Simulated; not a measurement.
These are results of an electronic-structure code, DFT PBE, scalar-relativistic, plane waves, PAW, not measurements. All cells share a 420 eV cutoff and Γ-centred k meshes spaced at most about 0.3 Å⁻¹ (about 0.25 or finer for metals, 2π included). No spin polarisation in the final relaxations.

Temperature and zero-point effects are left out.

Compare these two cells of Si₂Bi₂Te, each relaxed at this level.

A.

```cif
data_structure
_symmetry_space_group_name_H-M 'P6mm'
_symmetry_Int_Tables_number 183
_cell_length_a 5.4020
_cell_length_b 5.4020
_cell_length_c 7.8319
_cell_angle_alpha 90.000
_cell_angle_beta 90.000
_cell_angle_gamma 120.000
_cell_volume 197.93
loop_
_atom_site_label
_atom_site_type_symbol
_atom_site_symmetry_multiplicity
_atom_site_Wyckoff_symbol
_atom_site_fract_x
_atom_site_fract_y
_atom_site_fract_z
_atom_site_occupancy
Si1 Si 1 a 0.00000 0.00000 0.84588 1
Si2 Si 1 a 0.00000 0.00000 0.54352 1
Bi1 Bi 2 b 0.33333 0.66667 0.66468 1
Te1 Te 1 a 0.00000 0.00000 0.14892 1
```

B.

```cif
data_structure
_symmetry_space_group_name_H-M 'P-3m1'
_symmetry_Int_Tables_number 164
_cell_length_a 4.2364
_cell_length_b 4.2364
_cell_length_c 9.7626
_cell_angle_alpha 90.000
_cell_angle_beta 90.000
_cell_angle_gamma 120.000
_cell_volume 151.74
loop_
_atom_site_label
_atom_site_type_symbol
_atom_site_symmetry_multiplicity
_atom_site_Wyckoff_symbol
_atom_site_fract_x
_atom_site_fract_y
_atom_site_fract_z
_atom_site_occupancy
Si1 Si 2 c 0.00000 0.00000 0.38257 1
Bi1 Bi 2 d 0.33333 0.66667 0.75854 1
Te1 Te 1 a 0.00000 0.00000 0.00000 1
```

Problem. Which form is favoured at zero pressure, and by what margin per atom?

Solution. B is lower, by 291 meV/atom. A has space group P6mm (No. 183), 39.6 Å³/atom and no gap on its mesh; B has space group P-3m1 (No. 164), 30.3 Å³/atom and no gap. Counting Si or Te atoms around Bi (for each partner element, those within 1.25 times its shortest distance or 1.15 times the sum of covalent radii, where it is the nearest in units of that sum or under 1.3; the shortest distance is added where it exceeds 1.18 times the sum of covalent radii), A has Bi 6 from 3.3 Å and B has Bi 6. A and B both hold Si–Si pairs. The denser one is the lower, and pressure would at first widen the difference. Even the lower one lies +0.36 eV/atom against the reference forms of the elements (uncorrected), so neither is stable at this level. In A, Si on its first site is surrounded by 1 Si at 2.37 Å, 1 Te at 2.37 Å and 6 Bi at 3.43 Å; around Bi lie 3 Bi at 3.12 Å and 6 Si at 3.26–3.43 Å; Te is surrounded by 1 Si at 2.37 Å and 1 Si at 3.09 Å; 1 more site not described. In B, Si has 1 Si at 2.29 Å, 3 Bi at 2.81 Å and 1 Te at 3.73 Å; around Bi lie 3 Si at 2.81 Å and 3 Te at 3.40 Å; Te has 6 Bi at 3.40 Å, 2 Si at 3.73 Å and 6 Te at 4.24 Å. Both come from invented guesses. A third cell relaxed alike, in P-3m1, lies 125 meV/atom below the lower of the two.

These runs have no spin–orbit coupling, which can matter for Bi and Te. Cells relaxed within their symmetry can be saddle points.

Time and hardware: 3 of the runs behind this (PBE cell relaxation; inputs of 5 atoms) took 3.5 to 9.4 min of wall time each, on one thread of Intel Xeon at 2.5 GHz (Skylake/Cascade Lake). Launch command: `dft run input.yaml --threads 1 --pin off --max-ram 2560MiB --backend cpu --events-out ev --progress --plain --runs-dir out`. The hosts were shared, so the times are rough. The program was a development build.
